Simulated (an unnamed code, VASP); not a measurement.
# H2C19: VASP beside the unnamed code

```
C H
1.0
     7.39800    0.00000    0.00000
    -3.69900    6.40686    0.00000
     0.00000    0.00000   12.00000
C H
19 2
Direct
  0.98256 0.99202 0.08037
  0.20603 0.10376 0.08032
  0.98257 0.32605 0.08040
  0.20605 0.43779 0.08038
  0.97308 0.65428 0.11280
  0.21563 0.77555 0.11281
  0.32063 0.99783 0.08383
  0.53771 0.10324 0.07347
  0.31802 0.32675 0.07615
  0.53827 0.43686 0.07503
  0.32062 0.65829 0.08386
  0.53767 0.76993 0.07351
  0.65037 0.99293 0.07502
  0.87058 0.10304 0.07615
  0.65095 0.32659 0.07349
  0.86804 0.43202 0.08389
  0.65094 0.65982 0.07347
  0.86803 0.77152 0.08386
  0.09449 0.71496 0.22132
  0.09449 0.58955 0.26873
  0.09444 0.84044 0.26865
```

Alike in both runs: functional PBE; k mesh 2 × 2 × 1; occupations fermi-dirac, width 0.02 eV; no spin polarisation.

The unnamed code relaxed the structure, and its values are those at the end. VASP's run is a single point on that final structure, the one shown.

|  | VASP | unnamed code |
| --- | --- | --- |
| version | VASP 6.6.1 | unnamed code |
| potentials or method | VASP PAW PBE potentials, release 64 (C, H) | scalar-relativistic, plane waves, PAW |
| plane-wave cutoff (eV) | 520 | 420 |
| valence electrons in the cell | 78 | 78 |

The unnamed code gave:

```
rms of the force components (eV/Å) : 0.007
```

Task: Estimate VASP's values.

Result: rms of the force components (eV/Å): 0.011.

Caveats: the k mesh is coarse (spacing up to 0.49 Å⁻¹), so the values aren't converged. A hybrid or GW would open this gap; PBE tends to underestimate it.

Time and hardware:

|  | VASP | unnamed code |
| --- | --- | --- |
| wall time | not given | 75 s |
| run on | 1 core | 1 thread |
| processor | Intel Xeon 6975P-C (Granite Rapids) | not recorded |
| launch command | `mpirun -np 1 vasp_std > vasp.out` | `dft run input.yaml --threads 1 --pin off --max-ram 3072MiB --backend cpu --events-out ev --progress --plain --runs-dir out` |

Each run was timed once on a host shared with other jobs, which can slow it. The unnamed code's time covers its whole relaxation, of 13 steps. The unnamed code was a development build.
